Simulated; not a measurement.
## Tm (hcp)

Computed with an electronic-structure code (plane waves, PAW, 420 eV cutoff): PBE with spin–orbit coupling, two-component spinors, 14×14×8 k-mesh, Gaussian smearing of 0.05 eV. The datasets are the program's generated set soft_2.

```
CELL_PARAMETERS angstrom
3.62726 0.00000 0.00000
-1.81363 3.14130 0.00000
0.00000 0.00000 5.94495
ATOMIC_POSITIONS crystal
Tm 0.33333 0.66667 0.75000
Tm 0.66667 0.33333 0.25000
```

Magnetic state: ferromagnetic, site spin moments Tm 0.84 μB, along [001] (Cartesian), which lowers the symmetry.

Path: Γ–M–K–Γ–A–L–H–A | L–M | H–K, with Γ = (0.000, 0.000, 0.000), M = (0.500, 0.000, 0.000), K = (0.333, 0.333, 0.000), A = (0.000, 0.000, 0.500), L = (0.500, 0.000, 0.500), H = (0.333, 0.333, 0.500) in reciprocal vectors of the calculation's cell.

Q: Is it a metal or an insulator, and if it has a gap, where are the band edges on this path?

A: A metal: bands cross the Fermi level.

Bands as a text map, energy in eV from the Fermi level (dashes), each leg drawn with the same width:
```
  3.71 | **          **        ********     **     *     
  3.43 |***          ****          *******   *     *     
  3.14 |**           ******   *               *     **   
  2.86 |****     **   ********            **   *     ****
  2.57 |*   *****   ** ******              *    ***      
  2.29 |  ******   * *   *   *            *     ***      
  2.00 | * *   **  ****   *   *          *    **         
  1.71 |    *********      *   ***      **  *******     *
  1.43 |  *       *         **    **    * ** **       ***
  1.14 |             *     *  *    **  * *           **  
  0.86 |   *              *    *    *** *          ***   
  0.57 |**          *  ***      *********   **     **    
  0.29 | ** ****  *****          **  **     *************
  0.00 |*************************************************
 -0.29 |*************************************************
 -0.57 |*************************************************
 -0.86 |*************************************************
 -1.14 |*************************************************
 -1.43 |*************************************************
 -1.71 |*************************************************
 -2.00 |*************************************************
 -2.29 |******************** ************** *************
 -2.57 |    *                                            
 -2.86 |            *     *              *               
 -3.14 |                   *  *                          
 -3.43 |   *               *              *              
 -3.71 |                    **             *             
 -4.00 |             *                                   
        Γ    M    K    Γ    A    L    H    AL     MH    K
```

Without a U the open 4f shell is pinned at the Fermi level, an artefact: in the real crystal it splits into occupied and empty levels away from it, and its large orbital moment is underestimated. Site moments are of spin, integrated over Gaussian weights of 0.5 Å, which gives about a tenth less on f atoms than spheres do. Only parallel moments were tried, so the real magnetic order may be another.

A lower state of the open shells can't be excluded, and forces and pressures are less sure for it.

On the Tm 4f shell the spin moment is 0.87 μB and the orbital moment 2.03 μB, parallel to it, 2.90 μB net (projected on atomic orbitals, along the moments' axis).

Timing: a run of the calculation behind this (2 atoms in its input, 3 SCF iterations) took 6.6 min of wall time on 4 threads (processor not recorded). The program was a development build.
